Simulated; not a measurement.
Two free-standing sheets computed with a plane-wave code: PtSe₂ (1T monolayer, relaxed with r2SCAN, a = 3.703 Å); ZnS (honeycomb monolayer, relaxed with r2SCAN, a = 3.851 Å). Levels count from the vacuum; they are Kohn-Sham or hybrid levels of free sheets, without interface dipoles, strain from stacking or quasiparticle shifts. No spin polarisation and no zero-point or thermal terms; whether a cell exists isn't addressed.

```csv
level,PtSe2 valence top (eV),PtSe2 conduction bottom (eV),ZnS valence top (eV),ZnS conduction bottom (eV)
r2SCAN,-5.96,-4.37,-6.20,-2.99
HSE06,-6.13,-4.19,-6.64,-2.71
PBE0,-6.46,-3.90,-7.01,-2.38
```

**Work out the band offsets of the pair with HSE06.** Valence offset: -6.13 − (-6.64) = 0.51 eV, with PtSe₂ on top. Conduction offset: |-4.19 − (-2.71)| = 1.48 eV, with PtSe₂ lower.

**Which type of alignment is that, and where do carriers collect?** Type I: both edges of PtSe₂ lie inside the gap of ZnS, so electrons and holes collect in PtSe₂. All levels in the table give this type.

**What is the lattice mismatch?** (3.851 − 3.703)/3.703 = +4.0 %, so a stack forms a moiré pattern or strains both layers.

**Do the edges of ZnS straddle the water redox levels at pH 0, −4.44 and −5.67 eV?** The conduction bottom, -2.71 eV, lies 1.73 eV above H⁺/H₂, and the valence top, -6.64 eV, 0.97 eV below O₂/H₂O: yes, before overpotentials and solvation.

Spin-orbit coupling is left out, which matters wherever the heavy atoms make up the band edges.

Where an edge lies off the special points, it is a point of the mesh or the k point where a search put PBE's edge or least direct gap, reused for the other functionals, whose own edges may lie a little apart.

The meshes of the hybrids are coarse, so their gaps aren't converged to the digits shown.

For some runs the program warns that the potential is rough where the density is thin, which bears on the empty states there.

Cost: 12 timed runs behind this (inputs of 2 to 3 atoms) took 5.5 to 66 s of wall time each (median 21 s), on 2 threads of AMD EPYC 7R13 (Zen 3), plus one NVIDIA H100 GPU for 8 of the runs. For example: PBE band structure (2 runs), 5.5 to 7.6 s each on 2 threads; HSE06 single point (2 runs), 45 to 66 s each on one NVIDIA H100 GPU, with 2 threads. The times give a sense of scale, and aren't a controlled comparison. The hosts were shared, so the times are rough. The program was a development build.
